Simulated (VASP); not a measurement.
MgSe:

```
Mg Se
1.0
     3.74657    0.00000    0.00000
    -1.87329    3.24463    0.00000
     0.00000    0.00000    4.02691
Mg Se
1 1
Direct
  0.00000 0.00000 0.50000
  0.00000 0.00000 0.00000
```

The cell was built by a generator and needn't be a form met in nature.

| Item | Value |
| --- | --- |
| Program | VASP 6.6.1 |
| Task | relaxation of cell and atoms |
| Functional | PBE |
| Potentials or basis | VASP PAW PBE potentials, release 64 (Mg, Se) |
| Cutoff | 520 eV |
| k mesh | 5 × 5 × 4 |
| Occupations | gaussian, width 0.15 eV |
| Spin | no spin polarisation |

At the start: pressure 33.5 GPa; volume 24.48 Å³/atom.

Question: Where does the relaxation end?

Answer: Over 19 steps the energy falls by 1147.4 meV/atom and the volume is 64.23 Å³/atom (+162.4 %); space group P6/mmm (No. 191, to 0.05 Å).

Step by step:
| step | energy change (eV) | largest force (eV/Å) | pressure (GPa) | volume (Å³) |
| --- | --- | --- | --- | --- |
| 1 | 0.0000 | 0.0000 | 33.48 | 48.95 |
| 2 | -0.2601 | 0.0000 | -6.27 | 89.11 |
| 3 | -0.7508 | 0.0000 | -6.39 | 80.91 |
| 4 | -1.1791 | 0.0000 | -5.34 | 74.23 |
| 5 | -1.7820 | 0.0000 | 0.89 | 61.18 |
| 6 | -1.7604 | 0.0000 | 5.15 | 57.99 |
| 7 | -1.7932 | 0.0000 | 2.25 | 60.07 |
| 8 | -1.7933 | 0.0000 | 2.43 | 59.84 |
| 9 | -1.8792 | 0.0000 | 1.72 | 63.45 |
| 10 | -2.0718 | 0.0000 | 0.60 | 74.83 |
| 11 | -2.2451 | 0.0000 | 0.71 | 100.09 |
| 12 | -2.1856 | 0.0000 | 1.40 | 159.98 |
| 13 | -2.2720 | 0.0000 | 1.05 | 122.08 |
| 14 | -2.1959 | 0.0000 | -1.80 | 145.16 |
| 15 | -2.2945 | 0.0000 | -0.06 | 129.61 |
| 16 | -2.2948 | 0.0000 | -0.01 | 129.09 |
| 17 | -2.2948 | 0.0000 | -0.07 | 128.89 |
| 18 | -2.2894 | 0.0000 | 0.50 | 125.46 |
| 19 | -2.2947 | 0.0000 | 0.06 | 128.45 |

Final structure:
```cif
data_structure
_symmetry_space_group_name_H-M 'P 1'
_symmetry_Int_Tables_number 1
_cell_length_a 5.6340
_cell_length_b 5.6340
_cell_length_c 4.6727
_cell_angle_alpha 90.000
_cell_angle_beta 90.000
_cell_angle_gamma 120.000
_cell_volume 128.45
loop_
_atom_site_label
_atom_site_type_symbol
_atom_site_fract_x
_atom_site_fract_y
_atom_site_fract_z
_atom_site_occupancy
Mg1 Mg 0.00000 0.00000 0.50000 1
Se1 Se 0.00000 0.00000 0.00000 1
```

Caveat: the volume moved by over 15 % at a fixed basis, so the end points are rough.

Time and hardware: the PBE cell relaxation behind this (2 atoms in its input) took 52 s of wall time on one MPI rank of AMD EPYC 7R13 (Zen 3). Command: `mpirun -np 1 vasp_std > vasp.out`. The host was shared with other jobs.
